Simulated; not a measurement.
LaP in the rocksalt structure, relaxed with r2SCAN. The symmetry is Fm-3m (No. 225, cubic); a = 6.075 Å in the conventional setting, 28.02 Å³ an atom. Around La lie 6 P at 3.04 Å; around P lie 6 La at 3.04 Å.

```cif
data_structure
_symmetry_space_group_name_H-M 'Fm-3m'
_symmetry_Int_Tables_number 225
_cell_length_a 6.0749
_cell_length_b 6.0749
_cell_length_c 6.0749
_cell_angle_alpha 90.000
_cell_angle_beta 90.000
_cell_angle_gamma 90.000
_cell_volume 224.19
loop_
_atom_site_label
_atom_site_type_symbol
_atom_site_symmetry_multiplicity
_atom_site_Wyckoff_symbol
_atom_site_fract_x
_atom_site_fract_y
_atom_site_fract_z
_atom_site_occupancy
La1 La 4 a 0.00000 0.00000 0.00000 1
P1 P 4 b 0.50000 0.00000 0.00000 1
```

3 runs of a plane-wave code on this cell differ in the functional (and in the settings that go with it). Levels are in eV from each run's valence top; v1 is the last filled band, c1 the first empty one.

Run A, mean stress -0.9 GPa (compression positive):
```tsv
point	v4	v3	v2	v1	c1	c2
Γ	-10.46	0.00	0.00	0.00	2.18	2.18
X	-10.01	-1.45	-0.38	-0.38	0.16	4.22
U	-9.61	-2.02	-1.50	-1.27	1.85	4.54
L	-8.85	-3.62	-2.07	-2.07	3.77	4.64
W	-9.58	-2.08	-1.42	-1.42	3.07	3.07
```

Run B, mean stress -4.8 GPa (compression positive):
```tsv
point	v4	v3	v2	v1	c1	c2
Γ	-9.18	0.00	0.00	0.00	1.63	1.63
X	-8.79	-1.00	-0.22	-0.22	-0.20	2.58
U	-8.44	-1.68	-1.09	-0.98	1.22	2.51
L	-7.77	-3.11	-1.70	-1.70	2.21	2.46
W	-8.42	-1.72	-1.08	-1.08	1.99	1.99
```

Run C, mean stress -0.1 GPa (compression positive):
```tsv
point	v4	v3	v2	v1	c1	c2
Γ	-9.60	0.00	0.00	0.00	1.97	1.97
X	-9.23	-1.06	-0.25	-0.25	0.11	3.21
U	-8.87	-1.68	-1.13	-1.05	1.57	3.11
L	-8.15	-3.11	-1.80	-1.80	2.76	3.06
W	-8.84	-1.79	-1.09	-1.09	2.45	2.45
```

Q: Match the runs to LDA, r2SCAN, HSE06.

A: A is HSE06, B is LDA, C is r2SCAN. In order of the gap: LDA none (overlap 0.20), r2SCAN 0.11, HSE06 0.16 eV. The stress vanishes for r2SCAN, which relaxed the cell.

Calculated for a static, non-magnetic cell.

Spin-orbit coupling is left out.

The program warns that its thresholds are loose for a hybrid's stress.

Where bands overlap, v1 and c1 are numbered by the electron count and aren't everywhere filled or empty.

Where bands overlap the cell is a metal at that level, and these k meshes limit energies, forces and stress. Overlaps of a few tenths of an eV in semilocal functionals can be an artefact that a hybrid or GW lifts.

The meshes of the hybrids are coarse, so their gaps aren't converged to the digits shown.

Run times: 6 timed runs behind this (inputs of 2 atoms) needed 0.78 to 46 s of wall time each (median 2.1 s), on 4 threads of Arm Neoverse V1. Of these: LDA single point, 0.78 s; r2SCAN single point, 1.8 s; r2SCAN relaxation, 3.6 s; HSE06 single point, 46 s. Launch command: `dft run input.yaml --threads 4 --pin off --max-ram 7372MiB --backend cpu --events-out ev --progress --plain --runs-dir out`. This isn't a like-for-like benchmark. The hosts were shared with other jobs. The program was a development build.
